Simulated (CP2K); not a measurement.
Runs of CP2K 2026.2 on CrN. It takes space group Pm-3m (No. 221, cubic). Conventional cell: a = 2.509 Å, b = 2.509 Å, c = 2.509 Å, α = 90.00°, β = 90.00°, γ = 90.00°. Cr (site symmetry m-3m) has 8 N at 2.17 Å as nearest neighbours. N (site symmetry m-3m) has 8 Cr at 2.17 Å as nearest neighbours. The cell was built by a generator and needn't be a form met in nature.

```tsv
level	pressure (GPa)	moment (μB)
LDA	(a)	0.88
BLYP	14.9	0.88
PW91	1.7	0.94
PBEsol	-9.9	0.93
revPBE	(b)	0.97
```

Alike in all rows: task atomic charges; potentials or basis GTH_POTENTIALS Cr GTH-PBE-q14; POTENTIAL_UZH N GTH-PBE-q5; TZVP-MOLOPT-SR-GTH, TZVP-MOLOPT-PBE-GTH basis; spin collinear, ferromagnetic start; cell as given; k mesh 11 × 11 × 11; smearing fermi-dirac 0.05 eV.

Question: Fill in the values left out.

Answer: (a) -17.6; (b) 5.8.

Caveats: the potentials were made for another functional, which shifts forces and pressure; the basis of atomic orbitals isn't converged, which shifts pressures, moduli and gaps; a cell with one magnetic atom can't hold antiferromagnetic order, which such compounds often take.

Runs at the PBE level aren't shown here.

Timing: 5 timed runs behind this (inputs of 2 atoms) needed 2.8 to 6 min of wall time each (median 4.2 min), on one thread of Arm Neoverse V1. Launch command: `OMP_NUM_THREADS=1 cp2k.psmp -i crn_charges.inp -o crn_charges.out`. The hosts were shared with other jobs.
